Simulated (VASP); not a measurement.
Crystal: InGaAs2.

```xyz
4
Lattice="0.0000 -2.9643 -2.9643 -2.9643 0.0000 -2.9643 2.9643 2.9643 -5.9287" Properties=species:S:1:pos:R:3 pbc="T T T"
In    0.0000    0.0000   -5.9287
Ga    0.0000    0.0000    0.0000
As   -1.4822   -1.4822   -7.4108
As    1.4822    1.4822   -7.4108
```

The cell comes from a database or a generator and needn't be the stable form of this composition.

```yaml
Program: VASP 6.6.1
Task: relaxation of cell and atoms
Functional: PBEsol
Potentials_or_basis: VASP PAW PBE potentials, release 64 (In_d, Ga_d, As)
Cutoff: 600 eV
k_mesh: 9 × 9 × 9
Occupations: gaussian, width 0.02 eV
Spin: no spin polarisation
```

At the start: pressure -0.7 GPa; volume 26.05 Å³/atom.

Question: How do energy, volume and symmetry change on relaxing?

Answer: Over 8 steps the energy falls by 28.8 meV/atom and the volume is 25.45 Å³/atom (-2.3 %); space group R3m (No. 160, to 0.05 Å).

The path:
```csv
step,energy change (eV),largest force (eV/Å),pressure (GPa),volume (Å³)
1,0.0000,1.0673,-0.73,104.19
2,-0.0869,0.6026,-0.05,102.41
3,-0.1088,0.2524,0.61,100.99
4,-0.1136,0.0736,-0.31,102.44
5,-0.1138,0.1027,-0.15,102.22
6,-0.1149,0.0449,-0.08,102.01
7,-0.1151,0.0288,-0.03,101.91
8,-0.1151,0.0101,0.07,101.80
```

Final structure:
```
CELL_PARAMETERS angstrom
0.00000 -2.93884 -2.93884
-2.93884 0.00000 -2.93884
2.94925 2.94925 -5.88809
ATOMIC_POSITIONS crystal
In 0.49933 0.49933 0.50201
Ga 0.00006 0.00006 0.99981
As 0.88024 0.88024 0.35927
As 0.37037 0.37037 0.88890
```

Caveat: the PAW data sets were made with another functional, which shifts forces and pressure a little.

The PBEsol cell relaxation behind this (4 atoms in its input) needed 2.6 min of wall time on 4 MPI ranks of Intel Xeon 6975P-C (Granite Rapids). Launch command: `mpirun -np 4 vasp_std > vasp.out`. The host was shared with other jobs.
